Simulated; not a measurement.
**MgAu: input and output**

Input file of the program:

```yaml
crystal:
  lattice:
    - [3.50388, 0.0, 0.0]
    - [0.0, 3.50388, 0.0]
    - [0.0, 0.0, 3.50388]
  atoms:
    - { symbol: Au, position: [0.0, 0.0, 0.0] }
    - { symbol: Mg, position: [0.5, 0.5, 0.5] }
  symmetry: { tolerance: 0.0003 }
kpoints:
  mp_grid: { grid: [3, 3, 3], shift: [0, 0, 0] }
magnetization:
  spin_polarized: false
scf:
  occupations: { method: fermi_dirac }
hamiltonian:
  pseudopotentials: { kind: paw }
  xc: hse06
basis:
  ecutwfc: 420
  fft_grid_basis: typed
output:
  forces: true
  stress: true
  eigenvalues: true
  bader: true
  populations: true
  elf: true
  write_potential: true
  volumetric_format: npy
  dos:
    e_range: [-12, 8]
    de: 0.05
    projected: { site_lists: { Au: [Au], Mg: [Mg] } }
```

Output (shortened):

```
SCF iter   1: F=—  Δρ=7.06e-3  dr2=3.40e-2
SCF iter   2: F=—  Δρ=1.32e-3  dr2=1.11e-3
SCF iter   3: F=—  Δρ=4.60e-4  dr2=1.22e-4
SCF iter   4: F=—  Δρ=5.18e-5  dr2=4.70e-7
SCF iter   5: F=—  Δρ=1.31e-5  dr2=2.21e-8
SCF iter   6: F=—  Δρ=2.68e-6  dr2=2.59e-9
SCF iter   7: F=-15073.8009 eV  Δρ=1.73e-7  dr2=6.84e-12
SCF iter   1: F=—  Δρ=1.10e-2  dr2=7.17e-2
SCF iter   2: F=—  Δρ=4.66e-3  dr2=8.12e-3
SCF iter   3: F=—  Δρ=1.91e-3  dr2=6.29e-4
SCF iter   4: F=—  Δρ=7.49e-4  dr2=3.09e-4
SCF iter   5: F=-15076.8857 eV  Δρ=4.52e-5  dr2=7.44e-7
hybrid outer 1: dexx = +5.715e-3 eV, tail = 5.33e-5 eV
SCF iter   1: F=—  Δρ=8.69e-5  dr2=3.30e-6
SCF iter   2: F=—  Δρ=2.90e-5  dr2=2.36e-7
SCF iter   3: F=—  Δρ=1.41e-5  dr2=1.71e-8
SCF iter   4: F=-15076.8858 eV  Δρ=5.11e-6  dr2=1.20e-8
hybrid outer 2: dexx = +4.502e-7 eV, tail = 4.92e-8 eV, Δε = 3.23e-3 eV (about 1.37e-4 eV left of the loop's levels)
Free energy (F): -15076.8858 eV
Frozen-core exchange: fock
Harris-Foulkes:  -15076.8858 eV  (|F-HF|=1.00e-8)
Internal energy: -15076.8269 eV  (E = F + TS)
E sigma→0 (E₀):  -15076.8563 eV
Entropy (-TS):   -0.0589 eV (-29.433 meV/atom)
Fermi energy:    11.1170 eV
--- Stress (GPa, compression-positive) ---
      -11.1050       0.0000       0.0000
        0.0000     -11.1050       0.0000
        0.0000       0.0000     -11.1050
  P = ⅓ Tr σ = -11.1050 GPa (-111.050 kbar)
--- Löwdin populations: 2 sites ---
  site symbol       q [e]
     0     Au     19.2792
     1     Mg      8.9620
  spilling = 0.0262 (of n_electrons = 29.0000)
```

Absolute energies hang on the potentials; compare differences alone.

Origin: a known structure type with other elements, at an estimated volume, so it need not be a known compound. Caveats: the exchange threshold is loose for a stress; the SCF threshold is loose for a stress; hybrid functional on a coarse k mesh.

The run behind this (2 atoms in its input) took 7.2 s of wall time on 2 threads (processor not recorded). The program was a development build.
